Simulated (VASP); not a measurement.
Input of a VASP 6.6.1 run:

The input INCAR:

```
SYSTEM = Bi3S8
PREC = Accurate ; ENCUT = 520
EDIFF = 1E-7 ; ISMEAR = -1
SIGMA = 0.1 ; LREAL = .False.
LASPH = .True. ; NELM = 100
ALGO = Fast ; ISIF = 2
LWAVE = .False. ; LCHARG = .False.
GGA = CA ; NBANDS = 58
```

File KPOINTS:

```
Automatic mesh
0
Gamma
  2 2 3
  0 0 0
```

Contents of POSCAR:

```
Bi3S8
1.0
    3.8872660000      6.4681590000     -0.1000510000
   -3.8058910000      6.4211770000      0.0840280000
   -0.1364690000     -0.0068580000      5.3873240000
S Bi
8 3
Direct
    0.1689398328      0.1698556326      0.2685594871
    0.1555306666      0.6781080629      0.2805450228
    0.6719539223      0.1548232266      0.2702174912
    0.6510184267      0.6521534073      0.2461585563
    0.3216192463      0.3554994979      0.7427270785
    0.3243290876      0.8151919495      0.7211874579
    0.8125507111      0.3343571060      0.7308769906
    0.8486384541      0.8001742802      0.7213676181
    0.9964873240      0.0031230902      0.9945126980
    0.9981277785      0.4982305746     -0.0019131273
    0.5050554815      0.4952915749     -0.0024748937
```

Potentials or basis: VASP PAW LDA potentials, release 64 (S, Bi_d).

Run with:

```console
$ cat potpaw_LDA.64/S/POTCAR potpaw_LDA.64/Bi_d/POTCAR > POTCAR
$ mpirun -np 1 vasp_std > vasp.out
```

**Question.** Estimate the band gap on the k mesh.

**Answer.** None (metal or under the smearing width).

**Question.** Predict the pressure.

**Answer.** 3.1 GPa.

**Question.** Predict the largest force.

**Answer.** 2.230 eV/Å.

Forces on the atoms (eV/Å):
```
S    0.392  0.014  0.448
S    0.675 -0.108  0.984
S    0.302 -0.312  0.230
S   -0.371  1.677  1.422
S    0.488 -0.735 -0.949
S   -0.652  0.631 -0.775
S   -0.061  0.458 -1.811
S   -1.284  0.245 -1.027
Bi   0.335 -0.325  0.339
Bi   0.344 -0.108  0.852
Bi  -0.167 -1.436  0.286
```

Caveat: the k mesh is coarse (spacing up to 0.48 Å⁻¹), so the values aren't converged; spin-orbit coupling is left out, which moves the levels of the heavy elements.

Timing: the LDA single point behind this (11 atoms in its input) took 2.1 min on one MPI rank of AMD EPYC 9R45 (Zen 5). The host was shared with other jobs, which can slow a run.
